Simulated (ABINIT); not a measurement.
NbSi in ABINIT: convergence with k mesh

The system is NbSi.

```
Nb Si
1.0
     3.15644    0.00000    0.00000
     0.00000    3.15644    0.00000
     0.00000    0.00000    3.15644
Nb Si
1 1
Direct
  0.99188 0.99589 0.98416
  0.49287 0.51324 0.48712
```

The cell was built by a generator and needn't be a form met in nature.

The cell isn't the ideal one: atoms moved at random, drawn with an rms of 0.05 Å.

* Program: ABINIT 10.8.3 (patched build)
* Task: single point
* Functional: PBE
* Potentials or basis: PseudoDojo NC SR PBE v0.5 stringent
* Cutoff: 1116 eV
* k mesh: 1 × 1 × 1
* Occupations: gaussian, width 0.05 eV
* Spin: no spin polarisation

These are the settings of the first run; the series varies k mesh, with any setting tied to it.

Hardware: 1 thread of Arm Neoverse V2, with other jobs on the host.

| k mesh | energy less the tightest run, at zero smearing (meV/atom) | pressure (GPa) | largest force (eV/Å) | SCF cycles | CPU time (s) | peak memory (GiB) |
| --- | --- | --- | --- | --- | --- | --- |
| 1 × 1 × 1 | 4188.25 | 27.77 | 2.930 | 58 | 4.5 | 0.06 |
| 2 × 2 × 2 | -581.18 | -3.73 | 0.412 | 12 | 6 | 0.07 |
| 3 × 3 × 3 | 85.28 | 4.43 | 0.294 | 10 | 13 | 0.07 |
| 4 × 4 × 4 | 113.06 | 2.67 | 0.309 | 11 | 32 | 0.08 |
| 5 × 5 × 5 | -25.14 | -0.71 | 0.283 | 10 | 57 | 0.09 |
| 6 × 6 × 6 | -39.95 | 0.39 | 0.314 | 9 | 88 | 0.12 |
| 8 × 8 × 8 | 0.00 | 0.08 | 0.299 | 10 | 230 | 0.2 |

Not settled before the last step: the energy (to 1 meV/atom), the pressure (to 0.1 GPa), the largest force (to 0.005 eV/Å). Meshes of other sizes hit other points, so gaps and Fermi surfaces needn't settle smoothly. The tightest run that finished is the yardstick and may itself not be fully converged.
